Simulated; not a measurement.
## Relaxing an invented Al₃N₂ structure

Method: DFT PBE, scalar-relativistic, plane waves, PAW. Cutoff 420 eV, Gaussian smearing, Γ-centred meshes. Cell and atoms relax first on a coarse mesh and then on a finer one. In between, the cell is made exact in the group found at 0.06 Å. In metals the finer mesh still leaves noise of several meV/atom or more. The steps can't lower the symmetry of their start. No spin polarisation in the relaxation; trial moments died out in a coarse test.

The cell of Al₃N₂ is invented: random cell by space group and Wyckoff sites (P4/mmm, No. 123). Lengths were set from tabulated atomic sizes, so they are only a guess.

```cif
data_structure
_symmetry_space_group_name_H-M 'P 1'
_symmetry_Int_Tables_number 1
_cell_length_a 3.5493
_cell_length_b 3.5493
_cell_length_c 5.6996
_cell_angle_alpha 90.000
_cell_angle_beta 90.000
_cell_angle_gamma 90.000
_cell_volume 71.80
loop_
_atom_site_label
_atom_site_type_symbol
_atom_site_fract_x
_atom_site_fract_y
_atom_site_fract_z
_atom_site_occupancy
Al1 Al 0.50000 0.50000 0.78787 1
Al2 Al 0.50000 0.50000 0.21213 1
Al3 Al 0.50000 0.50000 0.50000 1
N1 N 0.50000 0.50000 0.00000 1
N2 N 0.00000 0.00000 0.50000 1
```

Energies over the elements count from the elements' standard structures at the same level (N₂ as a molecule), with no fitted energy shifts.

Problem. Describe the relaxed structure.

Solution. The symmetry stays P4/mmm (No. 123). The volume per atom grows by 13.1 %, from 14.4 to 16.2 Å³. The shortest distance goes from 1.21 Å (Al–N) to 1.81 Å (Al–N). The ratio c/a of the conventional cell changes by a factor of 2.54. The energy falls by about 7.6 eV/atom (the start's value is from the coarse mesh). Conventional cell: a = 2.709 Å, c = 11.061 Å. Around Al on a site of symmetry 4mm lies 1 N at 1.81 Å; Al on a site of symmetry 4/mmm has 4 N at 1.92 Å; N on its first site is surrounded by 2 Al at 1.81 Å; around N on its second site lie 4 Al at 1.92 Å.

```cif
data_structure
_symmetry_space_group_name_H-M 'P 1'
_symmetry_Int_Tables_number 1
_cell_length_a 2.7090
_cell_length_b 2.7090
_cell_length_c 11.0606
_cell_angle_alpha 90.000
_cell_angle_beta 90.000
_cell_angle_gamma 90.000
_cell_volume 81.17
loop_
_atom_site_label
_atom_site_type_symbol
_atom_site_fract_x
_atom_site_fract_y
_atom_site_fract_z
_atom_site_occupancy
Al1 Al 0.50000 0.50000 0.83670 1
Al2 Al 0.50000 0.50000 0.16330 1
Al3 Al 0.50000 0.50000 0.50000 1
N1 N 0.50000 0.50000 0.00000 1
N2 N 0.00000 0.00000 0.50000 1
```

Problem. Give its energy and gap.

Solution. The energy over the elements is +0.24 eV/atom and the gap on the 14×14×4 mesh of the 5-atom cell is 0 eV (a metal).

A positive value: parting into the elements would lower its energy.

The last run used Gaussian smearing of 0.10 eV. Weakly bound directions are ill-defined at this level, which has no dispersion term. An odd number of electrons in the primitive cell allows no gap without spin; a larger cell or a magnetic state could open one. Symmetry constrained the relaxation, so the result can be a saddle point. In all, the 3 runs took 120 s on 1 thread of Arm Neoverse V1, with other jobs on the host. Another cell of Al3N2 relaxed alike, in P2_1/m, lies 0.95 eV/atom lower, so this cell isn't the stable form at this level.
